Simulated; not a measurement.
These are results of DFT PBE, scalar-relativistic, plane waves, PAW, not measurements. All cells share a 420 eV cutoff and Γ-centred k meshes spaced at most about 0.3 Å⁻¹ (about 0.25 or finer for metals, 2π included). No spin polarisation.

These are static total energies at zero pressure.

Question: Order these relaxed structures of In2GeO4 by energy, lowest first, with the energy over the lowest of them.
A.

```
In Ge O
1.0
    -2.73900    2.73900    4.23652
     2.73900   -2.73900    4.23652
     2.73900    2.73900   -4.23652
In Ge O
2 1 4
Direct
  0.75000 0.25000 0.50000
  0.25000 0.75000 0.50000
  0.00000 0.00000 0.00000
  0.31403 0.31403 0.37949
  0.68597 0.06546 0.00000
  0.93454 0.93454 0.62051
  0.06546 0.68597 0.00000
```

B.

```
In Ge O
1.0
     5.57045    0.00000    0.00000
    -2.78522    4.82415    0.00000
     0.00000    0.00000   10.13708
In Ge O
4 2 8
Direct
  0.66667 0.33333 0.54702
  0.33333 0.66667 0.04702
  0.00000 0.00000 0.81388
  0.00000 0.00000 0.31388
  0.33333 0.66667 0.41886
  0.66667 0.33333 0.91887
  0.63890 0.97051 0.47301
  0.33161 0.36110 0.47301
  0.02949 0.66839 0.47301
  0.33333 0.66667 0.24622
  0.97051 0.33161 0.97301
  0.36110 0.02949 0.97301
  0.66839 0.63890 0.97301
  0.66667 0.33333 0.74623
```

Answer: B (0 meV/atom), A (70 meV/atom). Forms: B P6_3; A I-42m. Counting O atoms around Ge and In (those within 1.25 times the shortest such distance or 1.15 times the sum of covalent radii; the shortest distance is added where it is long for a bond; a slash parts the counts of unlike sites): B has In 3 from 2.5 Å/4, Ge 4; A has In 4, Ge 4. Both come from invented guesses.

Cells relaxed within their symmetry can be saddle points. Some candidate types were left out of the draw beforehand, so a known form may be missing.
